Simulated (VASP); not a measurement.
# NiO: relaxed cell and band gap

NiO, Fm-3m (no. 225), 2 atoms in the cell. RevPBE; PAW potentials Ni, O (PBE set).

## Input

INCAR.step1:
```
SYSTEM = NiO
  PREC = Accurate
  ENCUT = 600
  EDIFF = 1E-7
  ISMEAR = 0
  SIGMA = 0.02
  LREAL = .FALSE.
  LASPH = .TRUE.
  GGA_COMPAT = .FALSE.
  ALGO = Normal
  NELM = 150
  ISIF = 3
  LWAVE = .FALSE.
  LCHARG = .FALSE.
  ISPIN = 2
  MAGMOM = 1 0
  LORBIT = 11
  LMAXMIX = 4
  GGA = RE
  IBRION = 2
  EDIFFG = -0.005
  NSW = 60
  KPAR = 2
```

INCAR.step2, as INCAR.step1 but for:
```
- NSW = 60
+ NSW = 40
```

INCAR.step3, as INCAR.step2 but for:
```
- ISIF = 3
- IBRION = 2
- EDIFFG = -0.005
- NSW = 40
+ ISIF = 2
+ NBANDS = 19
```

KPOINTS:
```
k-points
0
Gamma
  8 8 8
```

KPOINTS_OPT:
```
path GXWKGLUWLK,UX
8
line-mode
reciprocal
 0.0000000000  0.0000000000  0.0000000000  G
 0.5000000000  0.0000000000  0.5000000000  X

 0.5000000000  0.0000000000  0.5000000000  X
 0.5000000000  0.2500000000  0.7500000000  W

 0.5000000000  0.2500000000  0.7500000000  W
 0.3750000000  0.3750000000  0.7500000000  K

 0.3750000000  0.3750000000  0.7500000000  K
 0.0000000000  0.0000000000  0.0000000000  G

 0.0000000000  0.0000000000  0.0000000000  G
 0.5000000000  0.5000000000  0.5000000000  L

 0.5000000000  0.5000000000  0.5000000000  L
 0.6250000000  0.2500000000  0.6250000000  U

 0.6250000000  0.2500000000  0.6250000000  U
 0.5000000000  0.2500000000  0.7500000000  W

 0.5000000000  0.2500000000  0.7500000000  W
 0.5000000000  0.5000000000  0.5000000000  L

 0.5000000000  0.5000000000  0.5000000000  L
 0.3750000000  0.3750000000  0.7500000000  K

 0.6250000000  0.2500000000  0.6250000000  U
 0.5000000000  0.0000000000  0.5000000000  X
```

POSCAR.step1:
```
NiO
1.0
    0.0000000000      2.0859016414      2.0859016414
    2.0859016414      0.0000000000      2.0859016414
    2.0859016414      2.0859016414      0.0000000000
Ni O
1 1
Direct
    0.0000000000      0.0000000000      0.0000000000
    0.5000000000      0.5000000000      0.5000000000
```

Commands (each step's output is kept before the next begins):
```
cat potpaw_PBE.64/Ni/POTCAR potpaw_PBE.64/O/POTCAR > POTCAR
cp INCAR.step1 INCAR
cp POSCAR.step1 POSCAR
mpirun -np 2 vasp_std > vasp.out
cp CONTCAR POSCAR
rm WAVECAR CHG
cp INCAR.step2 INCAR
mpirun -np 2 vasp_std > vasp.out
cp CONTCAR POSCAR
rm WAVECAR CHG
cp INCAR.step3 INCAR
mpirun -np 2 vasp_std > vasp.out
```

## Result

- Volume (Å³/atom): 9.61
- Change from the starting volume (fraction): 0.059
- Gap, path and mesh (eV): 0.00
- Moment (μB/cell): 1.87

Cell before and after relaxation:

|  | a (Å) | b (Å) | c (Å) | α (°) | β (°) | γ (°) |
|---|---|---|---|---|---|---|
| start | 2.950 | 2.950 | 2.950 | 60.00 | 60.00 | 60.00 |
| relaxed | 3.007 | 3.007 | 3.007 | 60.00 | 60.00 | 60.00 |

Limits: Only one ferromagnetic start was run, so another order may lie lower, and runs that end with different moments don't compare functionals or settings alone; semilocal functionals, and a ferromagnetic order set by the start, often leave transition-metal compounds without the gap that they have.

VASP 6.6.1 took 91 s on 2 cores (Intel Xeon Platinum 8259CL @ 2.50GHz (Skylake/Cascade Lake)), a shared host.
